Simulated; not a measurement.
Method: DFT PBE, scalar-relativistic, plane waves, PAW. Cutoff 420 eV, Γ-centred meshes of about 0.25 Å⁻¹ or finer for metals and 0.3 Å⁻¹ for insulators (2π included), Gaussian smearing. No spin polarisation.

All energies are static (0 K, no zero-point motion).

Compare these two cells of CdSnO₂, each relaxed at this level.

A.

```cif
data_structure
_symmetry_space_group_name_H-M 'Pmc2_1'
_symmetry_Int_Tables_number 26
_cell_length_a 4.7159
_cell_length_b 5.6059
_cell_length_c 4.7887
_cell_angle_alpha 90.000
_cell_angle_beta 90.000
_cell_angle_gamma 90.000
_cell_volume 126.60
loop_
_atom_site_label
_atom_site_type_symbol
_atom_site_symmetry_multiplicity
_atom_site_Wyckoff_symbol
_atom_site_fract_x
_atom_site_fract_y
_atom_site_fract_z
_atom_site_occupancy
Cd1 Cd 2 a 0.00000 0.78975 0.52182 1
Sn1 Sn 2 b 0.50000 0.25316 0.51696 1
O1 O 2 a 0.00000 0.21093 0.51621 1
O2 O 2 b 0.50000 0.86764 0.44501 1
```

B.

```cif
data_structure
_symmetry_space_group_name_H-M 'Cmmm'
_symmetry_Int_Tables_number 65
_cell_length_a 6.1032
_cell_length_b 12.6771
_cell_length_c 3.2084
_cell_angle_alpha 90.000
_cell_angle_beta 90.000
_cell_angle_gamma 90.000
_cell_volume 248.24
loop_
_atom_site_label
_atom_site_type_symbol
_atom_site_symmetry_multiplicity
_atom_site_Wyckoff_symbol
_atom_site_fract_x
_atom_site_fract_y
_atom_site_fract_z
_atom_site_occupancy
Cd1 Cd 4 f 0.25000 0.25000 0.50000 1
Sn1 Sn 2 a 0.00000 0.00000 0.00000 1
Sn2 Sn 2 b 0.50000 0.00000 0.00000 1
O1 O 4 j 0.50000 0.39134 0.50000 1
O2 O 4 i 0.50000 0.18130 0.00000 1
```

Problem. Which form is favoured at zero pressure, and by what margin per atom?

Solution. A is lower, by 50 meV/atom. A has Cd and Sn ordered on rock salt sites, space group Pmc2_1 (No. 26), 15.8 Å³/atom and no gap on its mesh; B has space group Cmmm (No. 65), 15.5 Å³/atom and no gap. Counting O atoms around Cd and Sn (those within 1.25 times the shortest such distance or 1.15 times the sum of covalent radii, 1.27 where that leaves under three; a slash parts the counts of unlike sites), A has Cd 5, Sn 4 and B has Cd 6, Sn 2/4. In A, Cd has 5 O at 2.36–2.43 Å; around Sn lie 2 O at 2.16–2.19 Å and 2 O at 2.37 Å; around O on its first site lie 3 Cd at 2.36–2.42 Å and 2 Sn at 2.37 Å; 1 more site not described. In B, Cd has 6 O at 2.35–2.38 Å; Sn on its first site is surrounded by 4 O at 2.11 Å; O on its first site is surrounded by 2 Sn at 2.11 Å and 2 Cd at 2.35 Å; 2 more sites not described. Both come from trial cells of a structure search, whose lowest cell (I4mm, 18.8 Å³/atom) lies 195 meV/atom below the lower of the two.

No dispersion correction is applied, so the spacing and binding between layers, chains or molecules are poorly described (Pmc2_1), and this can change margins and order among such cells. The zero gap of Pmc2_1, Cmmm may come from the functional, which often closes small gaps. Cells relaxed within their symmetry can be saddle points. Some candidate types were left out of the draw beforehand, so a known form may be missing.

Run times: 3 of the runs behind this (PBE cell relaxation; inputs of 4 to 8 atoms) took 88 s to 4.5 min of wall time each, on one thread of Intel Xeon Platinum 8259CL (Skylake/Cascade Lake). Launch command: `dft run input.yaml --threads 1 --pin off --max-ram 2560MiB --backend cpu --events-out ev --progress --plain --runs-dir out`. The hosts were shared, and the program was a development build.
